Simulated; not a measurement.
**NbCoB, a cell with some sites substituted**

```
Co B Nb
1.0
     3.26164   -0.03710    0.01583
     1.70716   -6.56199   -0.00658
    -0.01509   -0.00671   -3.12800
Co B Nb
2 2 2
Direct
  0.31915 0.38812 0.73578
  0.77425 0.59730 0.21556
  0.43713 0.08657 0.75613
  0.53865 0.89625 0.24563
  0.06569 0.80628 0.76017
  0.89555 0.19095 0.22925
```

Level: PBE, non-collinear spin; 420 eV; 6×3×6 (shifted by 0, 0.5, 0.5 steps) mesh; fermi-dirac occupations (width 0.0183 eV); the program, fixed geometry.

Magnetic state (reached from a saved solution, and it need not be the lowest): Co1 along (0.29, -0.88, -0.39), Co2 along (0.28, -0.52, 0.81).

**Stress.** The pressure is 10.1 GPa (compression positive), so with the atoms held at these fractions the cell would first expand; the forces are large, so a full relaxation may end otherwise. The principal stresses 6.1, 7.6, 16.5 GPa differ, so its shape would change too.
**Formation energy.** -0.31 eV an atom against the elements' usual phases (free molecules for gases, crystals otherwise, with no correction for O₂ or N₂), so it is bound against them; other compounds may still compete. Relaxing would lower it.
**At the Fermi level.** It is a metal, with about 4.4 states/eV a cell as the mean within 0.25 eV of the Fermi level, mostly Co d (67 %) and Nb d (23 %).
**Charges.** Bader charges in e: Nb +1.23, Co -0.37, B -0.87. In the mean Nb gives up most and B takes most.

Origin: a cell with some sites substituted, so it need not be a known compound. Caveats: the k mesh is coarse if the cell is a metal; atoms or cell far from equilibrium.

The run behind this (6 atoms in its input) took 2.6 min of wall time on 2 threads (processor not recorded). The program was a development build.
